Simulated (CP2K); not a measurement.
**Ag2S at PBE/SZV: moving one setting at a time**

Aim: start from a run with usual settings and see what each changed setting does to the results.

Computed with CP2K 2026.2 (PBE/SZV, atoms fixed, no spin polarisation, unless a step's input says otherwise).

2 further runs of the same task are left out: 2 that didn't finish.

## (1) Starting point

The structure is cubic, space group Fm-3m (No. 225). The conventional cell has a = 6.193 Å, b = 6.193 Å, c = 6.193 Å, α = 90.00°, β = 90.00°, γ = 90.00°. S (site symmetry m-3m) has 8 Ag at 2.68 Å as nearest neighbours. Ag (site symmetry -43m) has 4 S at 2.68 Å as nearest neighbours.

Coordinates:

```
CELL_PARAMETERS angstrom
4.37934 0.00000 0.00000
2.18967 3.79262 0.00000
2.18967 1.26421 3.57572
ATOMIC_POSITIONS crystal
S 0.00000 0.00000 0.00000
Ag 0.25000 0.25000 0.25000
Ag 0.75000 0.75000 0.75000
```

The structure type (antifluorite) is imposed and need not be the compound's stable one.

## (2) The reference run

A small atomic basis brings errors of its own in gap and pressure, and the grid adds noise to the pressure.

Contents of run.inp:

```
&GLOBAL
 PROJECT run
 RUN_TYPE ENERGY_FORCE
 PRINT_LEVEL LOW
&END GLOBAL
&FORCE_EVAL
 METHOD QS
 STRESS_TENSOR ANALYTICAL
 &DFT
  BASIS_SET_FILE_NAME BASIS_MOLOPT
  POTENTIAL_FILE_NAME GTH_POTENTIALS
  &QS
   EXTRAPOLATION USE_GUESS
  &END QS
  &MGRID
   CUTOFF 350
   REL_CUTOFF 50
  &END MGRID
  &XC
   &XC_FUNCTIONAL PBE
   &END XC_FUNCTIONAL
  &END XC
  &KPOINTS
   SCHEME MONKHORST-PACK 5 5 5
   SYMMETRY F
   FULL_GRID F
  &END KPOINTS
  &SCF
   ADDED_MOS 9
   EPS_SCF 1e-6
   MAX_SCF 80
   &DIAGONALIZATION
   &END DIAGONALIZATION
   &MIXING
    METHOD BROYDEN_MIXING
    ALPHA 0.3
   &END MIXING
   &SMEAR
    METHOD FERMI_DIRAC
    ELECTRONIC_TEMPERATURE [K] 232
   &END SMEAR
   &PRINT
    &ITERATION_INFO
    &END ITERATION_INFO
   &END PRINT
  &END SCF
  &PRINT
   &BAND_STRUCTURE
    FILE_NAME bands.bs
    ADDED_MOS 6
    &KPOINT_SET
     UNITS B_VECTOR
     SPECIAL_POINT 0.00000000 0.00000000 0.00000000
     NPOINTS 0
    &END KPOINT_SET
    &KPOINT_SET
     UNITS B_VECTOR
     SPECIAL_POINT 0.50000000 0.00000000 0.50000000
     NPOINTS 0
    &END KPOINT_SET
    &KPOINT_SET
     UNITS B_VECTOR
     SPECIAL_POINT 0.62500000 0.25000000 0.62500000
     NPOINTS 0
    &END KPOINT_SET
    &KPOINT_SET
     UNITS B_VECTOR
     SPECIAL_POINT 0.37500000 0.37500000 0.75000000
     NPOINTS 0
    &END KPOINT_SET
    &KPOINT_SET
     UNITS B_VECTOR
     SPECIAL_POINT 0.50000000 0.50000000 0.50000000
     NPOINTS 0
    &END KPOINT_SET
    &KPOINT_SET
     UNITS B_VECTOR
     SPECIAL_POINT 0.50000000 0.25000000 0.75000000
     NPOINTS 0
    &END KPOINT_SET
   &END BAND_STRUCTURE
  &END PRINT
 &END DFT
 &SUBSYS
  &CELL
   A 4.37934038 0.00000000 0.00000000
   B 2.18967019 3.79262002 0.00000000
   C 2.18967019 1.26420667 3.57571644
  &END CELL
  &COORD
   SCALED
   S -0.00000000 0.00000000 0.00000000
   Ag 0.25000000 0.25000000 0.25000000
   Ag 0.75000000 0.75000000 0.75000000
  &END COORD
  &KIND S
   BASIS_SET SZV-MOLOPT-SR-GTH
   POTENTIAL GTH-PBE
  &END KIND
  &KIND Ag
   BASIS_SET SZV-MOLOPT-SR-GTH
   POTENTIAL GTH-PBE
  &END KIND
 &END SUBSYS
 &PRINT
  &STRESS_TENSOR
  &END STRESS_TENSOR
  &FORCES
  &END FORCES
 &END PRINT
&END FORCE_EVAL
```

The run is started by

```bash
$ cp2k.psmp -i run.inp
```

What it wrote, cut to the lines that bear on the results:

```text
[...]
 CP2K| version string:                                       CP2K version 2026.2
[...]
                             - Atoms:                                          3
[...]
                             - Spherical basis functions:                     22
[...]
 Number of electrons:                                                         28
[...]
     1 NoMix/Diag. 0.30E+00    0.4     0.64789708       -84.0567273494 -8.41E+01
[...]
    10 Broy./Diag. 0.30E+00    0.6     0.00000024       -84.1932812128 -3.63E-06
  *** SCF run converged in    10 steps ***
[...]
  Overlap energy of the core charge distribution:               0.00000000013369
  Self energy of the core charge distribution:               -143.94611429865063
  Core Hamiltonian energy:                                     46.90549463704655
  Hartree energy:                                              26.86294711926023
  Exchange-correlation energy:                                -14.01558622272868
  Electronic entropic energy:                                  -0.00002244788595
  Fermi energy:                                                 0.23268662416550
  Total energy:                                               -84.19328121282474
  Total energy (extrapolated to T->0):                        -84.19326998888177
[...]
 ENERGY| Total FORCE_EVAL ( QS ) energy [hartree]            -84.193277100082753
 FORCES| Atomic forces [hartree/bohr]
 FORCES|   Atom     x               y               z               |f|
 FORCES|      1  2.74812150E-15  4.69652184E-08  5.16973943E-08   6.98452026E-08
 FORCES|      2 -2.60119917E-09 -5.46972376E-08 -1.35095886E-08   5.64009133E-08
 FORCES|      3  2.60121031E-09  7.73221214E-09 -3.81852963E-08   3.90470261E-08
 FORCES| Sum     1.38897350E-14  1.92992159E-13  2.50946059E-12
 FORCES| Total atomic force                                       2.51690908E-12
 STRESS| Analytical stress tensor [bar]
 STRESS|                        x                   y                   z
 STRESS|      x        5.44925247627E+04   1.01070374024E-02   7.14673127035E-03
 STRESS|      y        1.01070374024E-02   5.44921895284E+04  -3.33249619275E-02
 STRESS|      z        7.14673127035E-03  -3.33249619275E-02   5.44924266610E+04
 STRESS| 1/3 Trace                                             5.44923803174E+04
 STRESS| Determinant                                           1.61810737404E+14
[...]
```

It took 7 s on 2 threads of Arm Neoverse V1, shared host; peak memory 0.24 GiB.

No gap; pressure 5.4 GPa.

## (3) Change: ALPHA = 0.05

Changes to run.inp since step 2:

```diff
@@ -35,3 +35,3 @@
     METHOD BROYDEN_MIXING
-    ALPHA 0.3
+    ALPHA 0.05
    &END MIXING
```

The run is started by

```bash
$ cp2k.psmp -i run.inp
```

What it wrote, cut to the lines that bear on the results:

```text
[...]
 CP2K| version string:                                       CP2K version 2026.2
[...]
                             - Atoms:                                          3
[...]
                             - Spherical basis functions:                     22
[...]
 Number of electrons:                                                         28
[...]
     1 NoMix/Diag. 0.50E-01    0.4     0.64789708       -84.0567273494 -8.41E+01
[...]
    11 Broy./Diag. 0.50E-01    0.5     0.00000016       -84.1932566612  5.98E-05
  *** SCF run converged in    11 steps ***
[...]
  Overlap energy of the core charge distribution:               0.00000000013369
  Self energy of the core charge distribution:               -143.94611429865063
  Core Hamiltonian energy:                                     46.90549729827738
  Hartree energy:                                              26.86296442938893
  Exchange-correlation energy:                                -14.01558164246723
  Electronic entropic energy:                                  -0.00002244788591
  Fermi energy:                                                 0.23268672285965
  Total energy:                                               -84.19325666120373
  Total energy (extrapolated to T->0):                        -84.19324543726079
[...]
 ENERGY| Total FORCE_EVAL ( QS ) energy [hartree]            -84.193277100083492
 FORCES| Atomic forces [hartree/bohr]
 FORCES|   Atom     x               y               z               |f|
 FORCES|      1  4.29474353E-15  4.69640729E-08  5.16808884E-08   6.98322158E-08
 FORCES|      2 -2.60122984E-09 -5.46773363E-08 -1.34950887E-08   5.63781422E-08
 FORCES|      3  2.60123849E-09  7.71345569E-09 -3.81832940E-08   3.90413599E-08
 FORCES| Sum     1.29448593E-14  1.92262487E-13  2.50570403E-12
 FORCES| Total atomic force                                       2.51310269E-12
 STRESS| Analytical stress tensor [bar]
 STRESS|                        x                   y                   z
 STRESS|      x        5.44924608864E+04   1.01065903564E-02   7.14641546026E-03
 STRESS|      y        1.01065903564E-02   5.44921255602E+04  -3.33017008524E-02
 STRESS|      z        7.14641546026E-03  -3.33017008524E-02   5.44923627181E+04
 STRESS| 1/3 Trace                                             5.44923163882E+04
 STRESS| Determinant                                           1.61810167907E+14
[...]
```

It took 7.5 s on 2 threads of Arm Neoverse V1, shared host; peak memory 0.24 GiB.

Neither run has a gap; the energy moves by 0.0 meV/atom.

## (4) Change: KPOINTS = 4x4x4

Changes to run.inp since step 3:

```diff
@@ -23,3 +23,3 @@
   &KPOINTS
-   SCHEME MONKHORST-PACK 5 5 5
+   SCHEME MONKHORST-PACK 4 4 4
    SYMMETRY F
@@ -35,3 +35,3 @@
     METHOD BROYDEN_MIXING
-    ALPHA 0.05
+    ALPHA 0.3
    &END MIXING
```

The run is started by

```bash
$ cp2k.psmp -i run.inp
```

What it wrote, cut to the lines that bear on the results:

```text
[...]
 CP2K| version string:                                       CP2K version 2026.2
[...]
                             - Atoms:                                          3
[...]
                             - Spherical basis functions:                     22
[...]
 Number of electrons:                                                         28
[...]
     1 NoMix/Diag. 0.30E+00    0.3     0.68209296       -84.0567273494 -8.41E+01
[...]
    11 Broy./Diag. 0.30E+00    0.5     0.00000024       -84.1940498865 -1.12E-06
  *** SCF run converged in    11 steps ***
[...]
  Overlap energy of the core charge distribution:               0.00000000013369
  Self energy of the core charge distribution:               -143.94611429865063
  Core Hamiltonian energy:                                     46.89494097954422
  Hartree energy:                                              26.87075093303369
  Exchange-correlation energy:                                -14.01362702180983
  Electronic entropic energy:                                  -0.00000047875207
  Fermi energy:                                                 0.23284332698564
  Total energy:                                               -84.19404988650889
  Total energy (extrapolated to T->0):                        -84.19404964713286
[...]
 ENERGY| Total FORCE_EVAL ( QS ) energy [hartree]            -84.194047032677219
 FORCES| Atomic forces [hartree/bohr]
 FORCES|   Atom     x               y               z               |f|
 FORCES|      1 -2.76745896E-08  3.62082661E-08  6.42546160E-08   7.87754855E-08
 FORCES|      2 -4.98729215E-04 -2.87994715E-04 -2.03633379E-04   6.10850504E-04
 FORCES|      3  4.98756889E-04  2.87958507E-04  2.03569128E-04   6.10834614E-04
 FORCES| Sum    -6.21725653E-13  9.33963735E-14  3.29636584E-12
 FORCES| Total atomic force                                       3.35578507E-12
 STRESS| Analytical stress tensor [bar]
 STRESS|                        x                   y                   z
 STRESS|      x        5.08424665297E+04  -3.64151795674E+03  -2.57489434904E+03
 STRESS|      y       -3.64151795674E+03   5.50470382526E+04  -1.48670035201E+03
 STRESS|      z       -2.57489434904E+03  -1.48670035201E+03   5.60984999013E+04
 STRESS| 1/3 Trace                                             5.39960015612E+04
 STRESS| Determinant                                           1.55755272343E+14
[...]
```

Wall time 6.8 s (2 threads of Arm Neoverse V1, shared host); peak memory 0.23 GiB.

Neither run has a gap; the energy moves by -7.0 meV/atom.

## (5) Change: ELECTRONIC_TEMPERATURE = 50

Changes to run.inp since step 4:

```diff
@@ -23,3 +23,3 @@
   &KPOINTS
-   SCHEME MONKHORST-PACK 4 4 4
+   SCHEME MONKHORST-PACK 5 5 5
    SYMMETRY F
@@ -39,3 +39,3 @@
     METHOD FERMI_DIRAC
-    ELECTRONIC_TEMPERATURE [K] 232
+    ELECTRONIC_TEMPERATURE [K] 50
    &END SMEAR
```

The run is started by

```bash
$ cp2k.psmp -i run.inp
```

What it wrote, cut to the lines that bear on the results:

```text
[...]
 CP2K| version string:                                       CP2K version 2026.2
[...]
                             - Atoms:                                          3
[...]
                             - Spherical basis functions:                     22
[...]
 Number of electrons:                                                         28
[...]
     1 NoMix/Diag. 0.30E+00    0.4     0.64753159       -84.0567273494 -8.41E+01
[...]
    10 Broy./Diag. 0.30E+00    0.5     0.00000024       -84.1932635404 -3.67E-06
  *** SCF run converged in    10 steps ***
[...]
  Overlap energy of the core charge distribution:               0.00000000013369
  Self energy of the core charge distribution:               -143.94611429865063
  Core Hamiltonian energy:                                     46.90549463701251
  Hartree energy:                                              26.86294717459536
  Exchange-correlation energy:                                -14.01558621579913
  Electronic entropic energy:                                  -0.00000483773443
  Fermi energy:                                                 0.23228711371117
  Total energy:                                               -84.19326354044263
  Total energy (extrapolated to T->0):                        -84.19326112157542
[...]
 ENERGY| Total FORCE_EVAL ( QS ) energy [hartree]            -84.193259490670059
 FORCES| Atomic forces [hartree/bohr]
 FORCES|   Atom     x               y               z               |f|
 FORCES|      1  2.39438966E-14  4.69671615E-08  5.16992924E-08   6.98479141E-08
 FORCES|      2 -2.55715384E-09 -4.85352971E-08 -1.18298735E-08   5.00215954E-08
 FORCES|      3  2.55714137E-09  1.56832681E-09 -3.98669146E-08   3.99796136E-08
 FORCES| Sum     1.14733553E-14  1.91254917E-13  2.50426455E-12
 FORCES| Total atomic force                                       2.51158337E-12
 STRESS| Analytical stress tensor [bar]
 STRESS|                        x                   y                   z
 STRESS|      x        5.44926151380E+04   1.06780199002E-02   7.55037279192E-03
 STRESS|      y        1.06780199002E-02   5.44921277574E+04   2.81392887483E-02
 STRESS|      z        7.55037279192E-03   2.81392887483E-02   5.44923948630E+04
 STRESS| 1/3 Trace                                             5.44923792528E+04
 STRESS| Determinant                                           1.61810727919E+14
[...]
```

Wall time 6.9 s (2 threads of Arm Neoverse V1, shared host); peak memory 0.24 GiB.

Neither run has a gap; the energy moves by +0.2 meV/atom.

[end of part 1 of 2]
